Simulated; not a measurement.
A set of 12 reactions (substitution), with CCSD(T)/CBS values in kJ/mol:

```csv
reaction,ΔE
`CSC(C)(C)C` + `CO[Si](N)(F)F` → `CN[Si](F)(F)OC` + `CC(C)(C)S`,35.0
`CN[SiH]([SiH3])Cl` + `CC[Si]S` → `CC[Si]SC` + `N[SiH]([SiH3])Cl`,-24.8
`CC(C)Cc1ccccc1` + H₂S → `SCc1ccccc1` + `CCC`,20.9
`C=C(F)SC` + H₂S → `C=C(F)S` + CH₃SH,18.9
`COB(O)OC` + `[BH2][GeH2][OH]` → `[BH2][GeH2][O]C` + `COB(O)O`,-2.3
`COB(O)OC` + `COB(O)Br` → `COB(Br)OC` + `COB(O)O`,-4.0
`[CH3][Al]([OH])[CH2]F` + `S[SiH2]Cl` → `FCS[SiH2]Cl` + `[CH3][AlH][OH]`,22.9
`CC(C)CN` + `N[Si]O` → `CO[Si]N` + `CCCN`,55.7
`[SiH3][CH2][SbH2]` + CH₃OH → `CO[CH2][SbH2]` + SiH₄,94.9
`C[B](F)[AlH2]` + `C=NC(=N)O` → `C=N/C(O)=N\C` + `F[BH][AlH2]`,85.7
`CNCS` + `OC=S` → `S=COCS` + CH₃NH₂,9.4
`C#CNC(C)=O` + `C[SiH2]SS` → `C#CSS[SiH2]C` + `CC(N)=O`,-34.4
```

Isolated molecules relaxed with PBE0-D4/def2-TZVP; ΔE leaves out vibrations. CBS: MP2 limit from def2 TZ/QZ plus the TZ coupled-cluster correction, frozen cores. This one scheme is used for every species. Functionals use def2-TZVPP. B3LYP here is the variant with VWN-RPA as its local correlation; programs differ in this. Elements past krypton have def2 core potentials. For Br, Ge, Sb outer-core shells are correlated without core-valence functions, which leaves a few kJ/mol of doubt a bond. Scalar relativity is left out up to krypton. Each species was taken in one conformer, which may not be the lowest.

Q: Give the mean, mean absolute and largest difference (level minus CCSD(T)/CBS, kJ/mol) for: r2SCAN-D4, B3LYP-D4, ωB97X-V, ωB97M-V, PBE, r2SCAN, PBE0, B3LYP, HF/def2-TZVPP, CCSD/def2-TZVPP, CCSD(T)/def2-TZVPP, HF/def2-QZVPP, MP2/def2-QZVPP, SCS-MP2/def2-QZVPP. (Best estimate.)

A: Computed: 
```tsv
level	mean	mean absolute	largest
r2SCAN-D4	-1.7	2.8	-6.1
B3LYP-D4	-3.0	3.8	-11.3
ωB97X-V	-1.5	3.5	-10.4
ωB97M-V	0.0	2.0	-5.1
PBE	-3.3	4.0	-15.0
r2SCAN	-2.0	3.2	-7.8
PBE0	-1.7	3.6	-11.5
B3LYP	-4.0	6.4	-16.2
HF/def2-TZVPP	-3.6	8.0	-18.5
CCSD/def2-TZVPP	-0.2	2.7	6.1
CCSD(T)/def2-TZVPP	-0.6	1.8	-5.3
HF/def2-QZVPP	-3.6	8.1	-19.3
MP2/def2-QZVPP	0.4	2.7	-6.3
SCS-MP2/def2-QZVPP	-1.4	1.5	-4.2
```

The largest T1 diagnostic in the set is 0.018, for `OC=S` (customary mark 0.02).

CCSD(T)/CBS is a level of theory with its own doubt, and the functionals carry their triple-zeta basis error, so these figures describe this set and don't rank the functionals.

Wall-clock times of runs on species here (3 to 24 atoms): PBE0-D4/def2-TZVPP single point (45 runs), 0.25 to 11 s each on 2 to 4 threads, plus one NVIDIA H100 GPU for 6 of the runs; wB97X-V/def2-TZVPP single point (45 runs), 0.45 to 15 s each on 2 to 4 threads, plus one NVIDIA H100 GPU for 6 of the runs; MP2/def2-QZVPP single point (38 runs), 4.9 to 52 s each on 2 to 4 threads, plus one NVIDIA H100 GPU for 6 of the runs; PBE0-D4/def2-TZVP vibrational analysis (35 runs), 2.9 s to 6.8 min each on 2 to 4 threads, plus one NVIDIA H100 GPU for 2 of the runs. They ran on various AMD EPYC, Arm Neoverse and Intel Xeon processors (where recorded). Some hosts and some GPUs were shared, so the times are rough. The program was a development build.
